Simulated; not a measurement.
Input

```yaml
crystal:
  lattice:
    - [3.3645071155, 0.0, 0.0]
    - [-1.6822535577, 2.9137486332, 0.0]
    - [0.0, 0.0, 5.43229379]
  atoms:
    - { symbol: Tb, position: [0.3333333333, 0.6666666667, 0.25], spin: 5.906, spin_axis: [0, 0, 1] }
    - { symbol: Tb, position: [0.6666666667, 0.3333333333, 0.75], spin: 5.906, spin_axis: [0, 0, 1] }
hamiltonian:
  xc: lda
  pseudopotentials:
    kind: paw_fr
    paw:
      Tb: "pseudopotentials/Tb.paw"
basis:
  ecutwfc: 420
  fft_grid_basis: typed
kpoints:
  mp_grid: { grid: [11, 11, 6], shift: [0, 0, 0] }
magnetization:
  noncollinear: true
  spin_orbit: true
scf:
  occupations: { method: fermi_dirac, width: 0.05 }
```

Terminal output

```
Warning: the record states the generating functional pbe (its physics header spells it `PBE`), which answers neither for hamiltonian.xc's functional nor for the lda family's — results may be inconsistent (PPs are generated against a specific XC)
band count auto-derived: 60 (N_el = 38.0; filled up to band 38; 46 by the electrons, moments and atoms)
Engine: dft, aarch64-unknown-linux-gnu
Pseudopotentials: kind: paw_fr
Pseudopotential: Tb, paw_fr, valence charge 19, recommended cutoff 420 eV (normal) 
Functional definition: SPW92
  exchange = slater_x
  correlation = pw_c
Crystal: 2 atoms, lattice volume = 53.255 Å³
Basis set: ecut = 420 eV, 1087 PW (Γ)
Bands: 60, of which v1, the nominal top of the filled ones, is band 38 counted from 1 (37 counted from 0)
Symmetry: 12 space group operations + 12 with time reversal
Magnetic group: BNS 194.270 (UNI 1500), of the structure as read, at distance tolerance 3.8e-5 Å
k-points: 64 of 726 (time reversal used)
Projection manifold: j_resolved (fully-relativistic pseudo-atomic orbitals)
Non-local potential: Tb, projectors of the file, l = 0: 3, l = 1: 4, l = 2: 4, l = 3: 6
PAW form: soft (Blöchl's): semilocal exchange-correlation on the pseudo side does not see the compensation charge
PAW frozen core: Tb, regenerated for the run's functional, and the local potential with it (the file was generated under x = pbe(κ = 0.804, μ = 0.2195149727645171), c = pbe(β = 0.06672455060314922))
PAW one-centre angular grid: Tb, 590 points (default); XC on 64 Gauss nodes
Initial density: superposition of atomic densities (chi_scale 0.1, normalization cell)
Starting moments: Σ|m| = 11.812 μB on 2 of 2 sites
Initial wavefunctions: pseudopotential atomic-orbital guess
Functional: x = slater, c = lda
SCF iter   1: F=—  HF=-19487.574326 eV  |F-HF|=—  |Δ(HF+E_count)|=         —  Δρ=4.29e-1  dr2=8.62e-1  dr2_m=2.25e1  ethr=3.10e-3  |M|=1.21e1 ∫|m|=1.21e1 μB  |m|>n=0.0e0 m-floor=0.0e0 τ_xc=1.8e-47  β_m=0.30  ⟨swp⟩=6.6  Hψ=19603  notcnv=0  defer=7
Mixer restart at iter 1: flushing history
spin=Noncollinear: Kerker preconditioning applied to the charge; magnetization (m_x, m_y, m_z) channels mix plain (no charge-response kernel on spin).
SCF iter   2: F=—  HF=-19487.899569 eV  |F-HF|=—  |Δ(HF+E_count)|=   3.25e-1  Δρ=3.21e-1  dr2=2.84e-1  dr2_m=1.25e1  ethr=2.27e-3  |M|=1.21e1 ∫|m|=1.21e1 μB  |m|>n=0.0e0 m-floor=0.0e0 τ_xc=4.5e-19  β_m=0.65  ⟨swp⟩=2.9  Hψ=7469  notcnv=0  defer=87
SCF iter   3: F=—  HF=-19492.602301 eV  |F-HF|=—  |Δ(HF+E_count)|=    4.70e0  Δρ=5.14e-2  dr2=1.12e0  dr2_m=2.36e-2  ethr=7.48e-4  |M|=1.17e1 ∫|m|=1.17e1 μB  |m|>n=0.0e0 m-floor=0.0e0 τ_xc=5.4e-19  β_m=0.50  ⟨swp⟩=6.1  Hψ=11055  notcnv=0  defer=119
SCF iter   4: F=—  HF=-19489.391231 eV  |F-HF|=—  |Δ(HF+E_count)|=    3.21e0  Δρ=1.02e-2  dr2=6.49e-2  dr2_m=9.25e-3  ethr=7.48e-4  |M|=1.17e1 ∫|m|=1.17e1 μB  |m|>n=0.0e0 m-floor=0.0e0 τ_xc=5.1e-19  β_m=0.75  ⟨swp⟩=5.1  Hψ=11325  notcnv=0  defer=157
...
SCF iter  16: F=-19488.795686 eV  HF=-19488.795686 eV  |F-HF|=5.78e-10  |Δ(HF+E_count)|=   1.45e-7  Δρ=8.34e-6  dr2=1.52e-8  dr2_m=8.52e-9  ethr=2.63e-10  |M|=1.17e1 ∫|m|=1.17e1 μB  |m|>n=0.0e0 m-floor=0.0e0 τ_xc=3.1e-19  ⟨swp⟩=10.7  Hψ=13916  notcnv=0
SCF 1 converged in 16 iterations: F = -19488.795686 eV  dr2 = 1.52e-8
SCF converged after 16 iterations
Magnetization: |M| = 11.7332 μB,  M = (-0.0000, +0.0000, +11.7332) μB
Absolute magnetization: 11.7349 μB (∫|m|, with the PAW one-centre terms)
  site 0: m = (+0.0000, -0.0000, +5.8207) μB, |m| = 5.8207 μB  (R = 1.38 Å)
  site 1: m = (-0.0000, -0.0000, +5.8207) μB, |m| = 5.8207 μB  (R = 1.38 Å)
Free energy (F): -19488.795686 eV
Harris-Foulkes:  -19488.795686 eV  (|F-HF|=5.78e-10)
Internal energy: -19488.669274 eV  (E = F + TS)
E sigma→0 (E₀):  -19488.732480 eV
Entropy (-TS):   -0.126412 eV (-63.206 meV/atom)
Fermi energy:    14.852729 eV
--- Per-component energies (eV) ---
  E_band       = 62.436890
  E_kinetic    = 719.804073
  E_local      = -5203.495614  (includes V_loc(G=0)·N_el)
  E_nonlocal   = 1327.730708
  E_hartree    = 2099.423181
  E_xc         = -379.345204
  E_vxc        = -414.719541  (∫ρ·V_xc dr)
  E_paw        = -13028.022881  (= ΣΔE_a)
  E_vpaw       = -565.738896  (= ΣTr[D̂ρ^β])
  E_aug_tail   = -0.000009  (compensation charges beyond the density's cutoff)
  E_ewald      = -5027.620779
  E_core_change = 2.857251  (= ΣΔE_core)
  E_smearing   = -0.126412  (= −TS)
  E_closure    = 0.000000  (closes the sum)
  Σ components = -19488.795686   (vs F -19488.795686, Δ=0.00e0)
--- Band table (eV; the first three rows and the last of 64) ---
  k-point 0: bands = ["-30.9966", "-30.8547", "-28.6132", "-28.4425", "-10.3477", "-10.0917", "-10.0260", "-9.4210", "-5.8188", "-5.6802", "-5.6570", "-5.6224", "-4.8873", "-4.3259", "-4.0757", "-3.8516", "9.7297", "10.1529", "10.6759", "10.7028", "10.7051", "10.7122", "10.7401", "10.7636", "10.8125", "10.9224", "10.9608", "11.0123", "11.1939", "11.2350", "11.4680", "11.4704", "12.3704", "12.7957", "14.7556", "14.7930", "14.8481", "14.8523", "14.9153", "15.0108", "15.0546", "15.1947", "15.2769", "15.2837", "15.3541", "15.4098", "15.6414", "15.6618", "16.5981", "16.7665", "16.8392", "16.9773", "17.3134", "17.3682", "17.4833", "17.5220", "17.5699", "17.7301", "18.0959", "18.2880"]
  k-point 1: bands = ["-30.9872", "-30.8643", "-28.6020", "-28.4542", "-10.3247", "-10.0463", "-10.0459", "-9.4648", "-5.8059", "-5.6366", "-5.6358", "-5.5806", "-4.9521", "-4.4308", "-4.0609", "-3.8669", "9.9746", "10.4104", "10.6798", "10.7024", "10.7036", "10.7102", "10.7342", "10.7550", "10.8211", "10.9331", "10.9456", "11.0123", "11.2005", "11.2378", "11.4720", "11.4722", "12.3464", "12.7787", "14.7428", "14.8045", "14.8167", "14.8522", "14.9090", "14.9972", "15.0555", "15.1628", "15.2934", "15.3022", "15.3911", "15.4234", "15.6443", "15.6596", "16.5032", "16.5782", "16.5855", "16.7107", "17.1799", "17.2091", "17.2681", "17.3178", "17.3808", "17.4790", "17.9425", "18.1815"]
  k-point 2: bands = ["-30.9616", "-30.8906", "-28.5712", "-28.4858", "-10.2632", "-10.1025", "-9.9213", "-9.5855", "-5.7703", "-5.6721", "-5.5116", "-5.3641", "-5.1188", "-4.7035", "-4.0204", "-3.9085", "10.6324", "10.6916", "10.7024", "10.7034", "10.7055", "10.7212", "10.7340", "10.8471", "10.9110", "10.9594", "11.0067", "11.0996", "11.2165", "11.2403", "11.4757", "11.4780", "12.1263", "12.5854", "14.7000", "14.7164", "14.8422", "14.8632", "14.8943", "14.9544", "15.0601", "15.1147", "15.3398", "15.3506", "15.4288", "15.4335", "15.6518", "15.6582", "15.9569", "16.1502", "16.4249", "16.6030", "16.7276", "16.8413", "16.9272", "17.0672", "17.0836", "17.2601", "17.5580", "17.7570"]
  k-point 63: bands = ["-30.8301", "-30.8301", "-28.4127", "-28.4127", "-10.5687", "-10.5378", "-9.9090", "-9.8988", "-6.5566", "-6.4751", "-5.6705", "-5.5679", "-5.3470", "-4.9645", "-4.8259", "-4.4708", "10.6440", "10.6665", "10.7084", "10.7115", "10.7163", "10.7362", "10.8871", "10.9082", "10.9616", "10.9672", "11.2028", "11.2304", "11.4816", "11.4856", "13.8277", "13.9187", "14.0507", "14.0845", "14.5318", "14.6647", "14.6728", "14.8259", "14.9138", "14.9149", "14.9494", "14.9660", "14.9950", "15.0902", "15.2297", "15.2785", "15.3836", "15.3915", "15.5658", "15.6300", "15.7177", "15.8657", "15.9178", "15.9818", "16.4929", "16.7440", "17.9843", "18.1424", "18.8285", "18.9502"]
```

The f occupation was not exhaustively searched.

The run behind this (2 atoms in its input) took 3.2 min of wall time on 4 threads (processor not recorded). The program was a development build.
